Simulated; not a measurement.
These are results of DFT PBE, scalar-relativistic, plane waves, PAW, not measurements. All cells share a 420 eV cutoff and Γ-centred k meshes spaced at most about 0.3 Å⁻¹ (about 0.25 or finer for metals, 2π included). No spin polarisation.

Temperature and zero-point effects are left out.

Task: Order these relaxed structures of Mg3ZnTe4 by energy, lowest first, with the energy over the lowest of them.
A.

```
Mg Zn Te
1.0
     4.53752    0.00000    0.00000
    -2.26876    3.92961    0.00000
     0.00000    0.00000   14.91083
Mg Zn Te
3 1 4
Direct
  0.66667 0.33333 0.00492
  0.66667 0.33333 0.49544
  0.00000 0.00000 0.75029
  0.00000 0.00000 0.25038
  0.66667 0.33333 0.19476
  0.66667 0.33333 0.68450
  0.00000 0.00000 0.43050
  0.00000 0.00000 0.93922
```

B.

```
Mg Zn Te
1.0
     4.18738    0.00000    0.00000
     0.00000    4.18738    0.00000
     0.00000    0.00000   11.90362
Mg Zn Te
3 1 4
Direct
  0.50000 0.50000 0.24869
  0.00000 0.00000 0.50000
  0.50000 0.50000 0.75131
  0.00000 0.00000 0.00000
  0.00000 0.00000 0.24590
  0.50000 0.50000 0.50000
  0.00000 0.00000 0.75410
  0.50000 0.50000 0.00000
```

Result: A (0 meV/atom), B (128 meV/atom). Forms: A P3m1; B P4/mmm. Counting Te atoms around Mg and Zn (those within 1.25 times the shortest such distance or 1.15 times the sum of covalent radii, 1.27 where that leaves under three): A has Mg 4, Zn 4; B has Mg 6, Zn 6. Both come from invented guesses. Shaken at random and relaxed again, A came back.

These runs have no spin–orbit coupling, which can matter for Te. Cells without such a test can be saddle points. Some types were kept out of the candidates beforehand, so the set may lack a known form.
